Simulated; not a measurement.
Computed with an electronic-structure code, DFT PBE, scalar-relativistic, plane waves, PAW. Settings: cutoff 420 eV, Γ-centred meshes spaced at most about 0.3 Å⁻¹, and about 0.25 Å⁻¹ or finer for metals (2π included), Gaussian smearing. No spin polarisation.

These are static total energies at zero pressure.

Question: Which of these relaxed structures of Ga2As is the lowest in energy?
A.

```
CELL_PARAMETERS angstrom
0.00000 3.26583 3.26583
3.26583 0.00000 3.26583
3.26583 3.26583 0.00000
ATOMIC_POSITIONS crystal
Ga 0.25000 0.25000 0.25000
Ga 0.75000 0.75000 0.75000
As 0.00000 0.00000 0.00000
```

B.

```
CELL_PARAMETERS angstrom
-2.44247 2.44247 2.85964
2.44247 -2.44247 2.85964
2.44247 2.44247 -2.85964
ATOMIC_POSITIONS crystal
Ga 0.75000 0.25000 0.50000
Ga 0.25000 0.75000 0.50000
As 0.50000 0.50000 0.00000
```

C.

```
CELL_PARAMETERS angstrom
3.15045 -2.56611 0.00000
3.15045 2.56611 0.00000
-2.48131 0.00000 7.61687
ATOMIC_POSITIONS crystal
Ga 0.70927 0.70927 0.85558
Ga 0.72133 0.72133 0.46394
Ga 0.29073 0.29073 0.14442
Ga 0.27867 0.27867 0.53605
As 0.90299 0.90299 0.20267
As 0.09701 0.09701 0.79734
```

D.

```
CELL_PARAMETERS angstrom
4.86984 0.00000 0.00000
-2.43492 4.21740 0.00000
0.00000 0.00000 2.88163
ATOMIC_POSITIONS crystal
Ga 0.33333 0.66667 0.50000
Ga 0.66667 0.33333 0.50000
As 0.00000 0.00000 0.00000
```

Answer: C. The next of these, B, lies 99 meV/atom higher. Forms: C C2/m; B I4/mmm; A anti-fluorite type, Fm-3m; D P6/mmm. Counting As atoms around Ga (those within 1.25 times the shortest such distance or 1.15 times the sum of covalent radii; a plus sign parts nearer from farther groups; the shortest distance is added where it is long for a bond; a slash parts the counts of unlike sites): C has Ga 1+1/4; B has Ga 4; A has Ga 4; D has Ga 6 from 3.2 Å. Origin: A, B and D, invented; C, invented, then shaken at random and relaxed again. Shaken at random and relaxed again, A falls into C, 115 meV/atom lower, so it is a saddle point or a shallow minimum.

The k mesh leaves some 4 meV/atom of noise in the energy of each metallic cell. In I4/mmm, Fm-3m, P6/mmm an odd number of electrons in the primitive cell allows no gap without spin; a larger cell or a magnetic state could open one. Cells without such a test can be saddle points. Some structure types and database cells were kept out of the candidates from the start, so a known form may be missing.
